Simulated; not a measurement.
A set of 12 reactions (ligand exchange), with CCSD(T)/CBS values in kJ/mol:

| reaction | ΔE |
| --- | --- |
| `F/[C]([AlH2])=C\[SiH3]` + CH₃OH → `C[O][AlH2]` + `F/C=C/[SiH3]` | -133.9 |
| `[F][Sn]([F])([F])[SiH3]` + `O[SiH3]` → `[SiH3]O[SiH3]` + `[F][SnH]([F])[F]` | -54.3 |
| `[CH3][GeH2][C](=O)O` + H–F → `[CH3][GeH2][F]` + `O=CO` | -75.8 |
| `F[SiH]` + `[SiH3]N[SiH3]` → `[SiH]N([SiH3])[SiH3]` + H–F | 37.0 |
| `[F][GeH2][InH2]` + `[NH2][GeH3]` → `[F][GeH2][NH][GeH3]` + `[InH3]` | 13.3 |
| `[AlH2][NH][SiH2][SiH3]` + `[BH2][AlH][OH]` → `[BH2][AlH][O][SiH3]` + `[AlH2][NH][SiH3]` | -109.9 |
| `FC([SiH3])[SiH2]Cl` + `CCN` → `CCN[SiH2]Cl` + `FC[SiH3]` | -79.3 |
| `C[SiH2][AlH][F]` + `N[SiH2]N` → `N[SiH2][NH][AlH][F]` + `C[SiH3]` | -108.9 |
| `C[S][AlH2]` + `[OH][GaH2]` → `[AlH2][O][GaH2]` + CH₃SH | -37.8 |
| `B[SiH](N)[SiH2]F` + `N[SiH2][SiH3]` → `F[SiH2]N[SiH2][SiH3]` + `B[SiH2]N` | -88.9 |
| `C=[CH][Al]([Cl])[Cl]` + H₂S → `[SH][Al]([Cl])[Cl]` + `C=C` | -97.7 |
| `CC(=O)OB(F)F` + `CNC` → `CN(C)B(F)F` + `CC(=O)O` | -37.4 |

Isolated molecules relaxed with PBE0-D4/def2-TZVP; ΔE leaves out vibrations. CBS: MP2 limit from def2 TZ/QZ plus the TZ coupled-cluster correction, frozen cores. Small cases extrapolate CCSD(T) itself. Double bonds are as drawn, so ΔE can hold a change between cis and trans. Functionals use def2-TZVPP. B3LYP here is the variant with VWN-RPA as its local correlation; programs differ in this. def2 core potentials past Kr. For Ga, Ge, In, Sn outer-core shells are correlated without core-valence functions, which leaves a few kJ/mol of doubt a bond. Scalar relativity is left out up to krypton. One conformer a species, not always the lowest.

(1) Give the mean, mean absolute and largest difference (level minus CCSD(T)/CBS, kJ/mol) for: PBE-D4, r2SCAN-D4, PBE0-D4, B3LYP-D4, ωB97X-V, ωB97M-V, B3LYP, MP2/def2-TZVPP, CCSD/def2-TZVPP, HF/def2-QZVPP, MP2/def2-QZVPP, SCS-MP2/def2-QZVPP, HF/CBS(def2), CCSD/CBS(def2). (An estimate is asked.)

The largest T1 diagnostic in the set is 0.016, for `O=CO` (customary mark 0.02).

CCSD(T)/CBS is a level of theory with its own doubt, and the functionals carry their triple-zeta basis error, so these figures describe this set and don't rank the functionals.

Answers

(1) The program gave:
```csv
level,mean,mean absolute,largest
PBE-D4,11.0,12.5,28.1
r2SCAN-D4,1.8,4.2,9.7
PBE0-D4,6.5,8.0,17.9
B3LYP-D4,0.7,3.3,-8.6
ωB97X-V,0.2,3.8,-11.5
ωB97M-V,-0.6,2.7,8.4
B3LYP,1.6,6.9,22.9
MP2/def2-TZVPP,-5.4,5.5,-10.9
CCSD/def2-TZVPP,-3.0,4.9,-8.8
HF/def2-QZVPP,-11.7,19.9,-39.3
MP2/def2-QZVPP,-4.7,4.7,-9.8
SCS-MP2/def2-QZVPP,-6.1,7.0,-14.1
HF/CBS(def2),-11.9,20.1,-39.6
CCSD/CBS(def2),-1.1,2.6,7.4
```

Wall times of runs on species here (2 to 13 atoms): PBE-D4/def2-TZVPP single point (47 runs), 0.2 to 6 s each on 2 to 4 threads; B3LYP-D4/def2-TZVPP single point (47 runs), 0.25 to 13 s each on 2 to 4 threads; B97M-V/def2-TZVPP single point (40 runs), 0.45 to 19 s each on 2 to 4 threads; MP2/def2-QZVPP single point (33 runs), 4.3 to 36 s each on 2 to 4 threads, plus one NVIDIA H100 GPU for one of the runs; PBE0-D4/def2-TZVP relaxation (47 runs), 0.6 to 95 s each on 2 to 4 threads, plus one NVIDIA H100 GPU for 2 of the runs; PBE0-D4/def2-TZVP vibrational analysis (39 runs), 1.2 s to 4.3 min each on 2 to 4 threads, plus one NVIDIA H100 GPU for 2 of the runs. They ran on various AMD EPYC, Arm Neoverse and Intel Xeon processors (where recorded). Some hosts and some GPUs were shared with other jobs. The program was a development build.
